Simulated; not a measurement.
# Cd4SeS3 and its competing phases

Level of theory: DFT PBE, scalar-relativistic, plane waves, PAW. All cells share a 420 eV cutoff and Γ-centred k meshes spaced at most about 0.3 Å⁻¹ (2π included). No spin polarisation.

The zero of energy is the elements' standard structures at the same level; no fitted shifts are applied.

These are static total energies at zero pressure. The reference forms of S and Se are held partly by dispersion forces, which this level lacks.

The competitors are the elements and 6 reference phases of this chemical system (from databases or known types: Cd2S, Cd2SeS, CdS, CdS2, CdSe, CdSe2), relaxed at the same level; other known phases may be missing.

The candidate was reached from: Se and S ordered on zinc blende sites.

Space group P-43m (No. 215). a = 5.992 Å, b = 5.992 Å, c = 5.992 Å, α = 90.00°, β = 90.00°, γ = 90.00°
```json
{"atom": "Cd", "site": "4e", "symmetry": ".3m", "x": "0.2443", "y": "0.7557", "z": "0.2443"}
{"atom": "Se", "site": "1b", "symmetry": "-43m", "x": "0.5000", "y": "0.5000", "z": "0.5000"}
{"atom": "S", "site": "3d", "symmetry": "-42.m", "x": "0.5000", "y": "0.0000", "z": "0.0000"}
```

The lowest competing mixture at this composition:

```json
{"phase": "CdS", "space group": "P6_3mc (No. 186)", "source": "COD", "share of atoms": "0.7500", "ΔE_f (eV/atom)": "-0.660"}
{"phase": "CdSe", "space group": "F-43m (No. 216)", "source": "Materials Project", "share of atoms": "0.2500", "ΔE_f (eV/atom)": "-0.633"}
```

Problem. What are the hull's energy here, the candidate's formation energy and its margin?

Solution. The hull lies at -0.653 eV/atom, the weighted sum of the last column. The candidate has -0.647 eV/atom, which is 6 meV/atom above it. The candidate matches no cell in the subsets of the Crystallography Open Database and the Materials Project at hand. Such a margin is small enough for a metastable phase. Checks: no imaginary mode at Γ (other wave vectors untested).
